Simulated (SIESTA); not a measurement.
A run of SIESTA 5.4.2:

The input run.py:

```python
from ase.spacegroup import crystal
from ase.calculators.siesta import Siesta
from ase.units import Ry, GPa

atoms = crystal(
    ['Pt', 'S'],
    basis=[(0.0, 0.0, 0.0), (0.25, 0.25, 0.75)],
    spacegroup=216,  # F-43m
    cellpar=[5.79081666, 5.79081666, 5.79081666, 90.0, 90.0, 90.0],
)

fdf = {
    'SCFMustConverge': False,
    'DM.InitSpin': ['  1   0.240', '  2   0.600', '  3  -0.480', '  4  -0.490', '  5   0.000', '  6   0.000', '  7   0.000', '  8   0.000'],
    'DFTU.ProjectorGenerationMethod': '2',
    'DFTU.Proj': ['Pt.1 1', 'n=5 2', '1.00 0.00', '2.3 0.15'],
    'OccupationFunction': 'FD',
    'ElectronicTemperature': '0.05 eV',
    'MaxSCFIterations': '200',
    'SCF.Mixer.Method': 'Pulay',
    'SCF.Mixer.Weight': '0.1',
    'SCF.Mixer.History': '10',
    'SCF.DM.Tolerance': '5.0e-05',
    'SCF.H.Tolerance': '1.0e-03 eV',
    'Diag.Algorithm': 'MRRR',
    'WriteForces': 'true',
    'Charge.Mulliken': 'end',
}
calc = Siesta(
    label="PtS",
    command="siesta < PREFIX.fdf > PREFIX.out",
    pseudo_path="pseudos",
    pseudo_qualifier="",
    xc=('GGA', 'PBE'),
    basis_set="DZP",
    mesh_cutoff=500 * Ry,
    energy_shift=0.002 * Ry,
    kpts=[4, 4, 4],
    spin="collinear",
    fdf_arguments=fdf,
)
atoms.calc = calc

print(f"energy = {atoms.get_potential_energy():.6f} eV")
free = atoms.get_potential_energy(force_consistent=True)
print(f"free energy = {free:.6f} eV")
print("forces (eV/A):")
print(atoms.get_forces(apply_constraint=False).round(6))
print("stress (GPa, Voigt order, tension positive):", (atoms.get_stress() / GPa).round(4))
```

Potentials or basis: PseudoDojo 0.4 standard (PBE files), DZP (energy shift 0.002 Ry).

The run is started by

```sh
$ python run.py
```

Hardware: 1 thread of Arm Neoverse V1, on a shared host.

Q: How long does it take, and how much memory?

A: Wall time 2.9 min on 1 thread of Arm Neoverse V1 (shared host), peak memory 0.45 GiB. Counts: scf iterations 20, k points 44, bands 128.
